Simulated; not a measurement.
# Bands of TiSe

```
Ti Se
1.0
     0.00000    2.87681    2.87681
     2.87681    0.00000    2.87681
     2.87681    2.87681    0.00000
Ti Se
1 1
Direct
  0.00000 0.00000 0.00000
  0.25000 0.25000 0.25000
```

Atom numbers follow the list: Ti1, Se2.

The conventional cell has a = 5.754 Å, b = 5.754 Å, c = 5.754 Å, α = 90.00°, β = 90.00°, γ = 90.00°. Around Ti (atom 1) lie 4 Se at 2.49 Å. Se (atom 2) has 4 Ti at 2.49 Å as nearest neighbours.

The cell was built from the zincblende type and relaxed in the same program, and has space group F-43m; it needn't be a known or the stable phase.

These are results of DFT, r2SCAN, all-electron LAPW, scalar-relativistic, not measurements.

Sampling and basis: a Γ-centred 11×11×11 k mesh, Fermi–Dirac smearing of 0.03 eV, basis error target 0.5 meV/atom, no spin polarisation.

Points in fractions of the reciprocal vectors of this cell: Γ (0, 0, 0), X (-0.5, -0.5, 0), U (-0.375, -0.375, 0.25), K (-0.375, 0, 0.375), L (0, 0, 0.5), W (-0.5, -0.25, 0.25). The path joins them by straight lines in the order Γ–X–U–K–Γ–L–W–X; legs that retrace an earlier one aren't tabulated. Energies are in eV from the Fermi level.

Q: Metal or insulator at this level of theory?

A: No gap opens: metallic or semimetallic.

Q: Tabulate bands 17 to 24, counted from the lowest band of the run, along the path.

A: 
| k (1/Å) | point | band 17 | band 18 | band 19 | band 20 | band 21 | band 22 | band 23 | band 24 |
| --- | --- | --- | --- | --- | --- | --- | --- | --- | --- |
| 0.00 | Γ | -15.46 | -4.58 | -4.58 | -4.58 | 0.15 | 0.15 | 1.20 | 3.28 |
| 0.22 |  | -15.39 | -4.82 | -4.56 | -4.56 | 0.01 | 0.21 | 1.62 | 2.99 |
| 0.44 |  | -15.19 | -5.32 | -4.50 | -4.50 | -0.36 | 0.35 | 2.32 | 2.32 |
| 0.66 |  | -14.94 | -5.78 | -4.40 | -4.40 | -0.75 | 0.53 | 1.59 | 1.59 |
| 0.87 |  | -14.73 | -6.06 | -4.30 | -4.30 | -1.01 | 0.69 | 0.81 | 1.06 |
| 1.09 | X | -14.65 | -6.15 | -4.26 | -4.26 | -1.08 | 0.41 | 0.75 | 0.86 |
| 1.17 |  | -14.65 | -6.13 | -4.30 | -4.26 | -1.08 | 0.36 | 0.69 | 0.93 |
| 1.25 |  | -14.65 | -6.08 | -4.40 | -4.26 | -1.07 | 0.29 | 0.59 | 1.04 |
| 1.32 |  | -14.65 | -6.00 | -4.56 | -4.27 | -1.06 | 0.25 | 0.50 | 1.16 |
| 1.40 |  | -14.66 | -5.88 | -4.75 | -4.27 | -1.02 | 0.27 | 0.40 | 1.29 |
| 1.48 | U | -14.67 | -5.74 | -4.95 | -4.27 | -0.95 | 0.30 | 0.33 | 1.33 |
| 1.61 |  | -14.67 | -5.64 | -5.07 | -4.30 | -0.90 | 0.11 | 0.50 | 1.27 |
| 1.75 |  | -14.68 | -5.53 | -5.17 | -4.33 | -0.87 | -0.01 | 0.59 | 1.23 |
| 1.88 |  | -14.68 | -5.53 | -5.17 | -4.33 | -0.87 | -0.01 | 0.59 | 1.23 |
| 2.01 |  | -14.67 | -5.64 | -5.07 | -4.30 | -0.90 | 0.11 | 0.50 | 1.27 |
| 2.15 | K | -14.67 | -5.74 | -4.95 | -4.27 | -0.95 | 0.30 | 0.33 | 1.33 |
| 2.38 |  | -14.75 | -5.49 | -5.24 | -4.29 | -0.48 | 0.03 | 0.59 | 1.29 |
| 2.61 |  | -14.93 | -5.64 | -4.81 | -4.35 | -0.14 | 0.30 | 0.63 | 1.58 |
| 2.84 |  | -15.17 | -5.36 | -4.59 | -4.44 | -0.11 | 0.22 | 1.72 | 2.00 |
| 3.07 |  | -15.38 | -4.86 | -4.56 | -4.54 | 0.05 | 0.16 | 1.64 | 2.88 |
| 3.31 | Γ | -15.46 | -4.58 | -4.58 | -4.58 | 0.15 | 0.15 | 1.20 | 3.28 |
| 3.49 |  | -15.41 | -4.78 | -4.55 | -4.55 | 0.12 | 0.12 | 1.51 | 3.01 |
| 3.68 |  | -15.26 | -5.23 | -4.50 | -4.50 | 0.08 | 0.08 | 1.75 | 2.85 |
| 3.87 |  | -15.07 | -5.69 | -4.43 | -4.43 | 0.11 | 0.11 | 1.12 | 2.51 |
| 4.06 |  | -14.91 | -6.01 | -4.39 | -4.39 | 0.26 | 0.26 | 0.54 | 2.06 |
| 4.25 | L | -14.85 | -6.13 | -4.38 | -4.38 | 0.32 | 0.37 | 0.37 | 1.84 |
| 4.41 |  | -14.83 | -6.07 | -4.48 | -4.36 | 0.15 | 0.32 | 0.40 | 1.77 |
| 4.56 |  | -14.78 | -5.90 | -4.73 | -4.34 | -0.21 | 0.19 | 0.46 | 1.60 |
| 4.71 |  | -14.72 | -5.67 | -5.02 | -4.33 | -0.62 | 0.05 | 0.54 | 1.38 |
| 4.87 |  | -14.67 | -5.47 | -5.21 | -4.35 | -0.93 | -0.05 | 0.63 | 1.18 |
| 5.02 | W | -14.65 | -5.44 | -5.22 | -4.37 | -1.05 | -0.08 | 0.69 | 1.07 |
| 5.13 |  | -14.65 | -5.62 | -5.01 | -4.36 | -1.06 | -0.06 | 0.69 | 1.05 |
| 5.24 |  | -14.65 | -5.84 | -4.74 | -4.33 | -1.06 | 0.02 | 0.68 | 1.00 |
| 5.35 |  | -14.65 | -6.01 | -4.49 | -4.30 | -1.07 | 0.15 | 0.68 | 0.94 |
| 5.46 |  | -14.65 | -6.12 | -4.32 | -4.27 | -1.08 | 0.31 | 0.70 | 0.88 |
| 5.57 | X | -14.65 | -6.15 | -4.26 | -4.26 | -1.08 | 0.41 | 0.75 | 0.86 |

The run behind this (2 atoms in its input) took 55 s (wall time) on one thread (processor not recorded). Command: `dft run input.yaml --threads 1 --pin off --max-ram 2048MiB --backend cpu --events-out ev --progress --plain --runs-dir out`. The program was a development build.
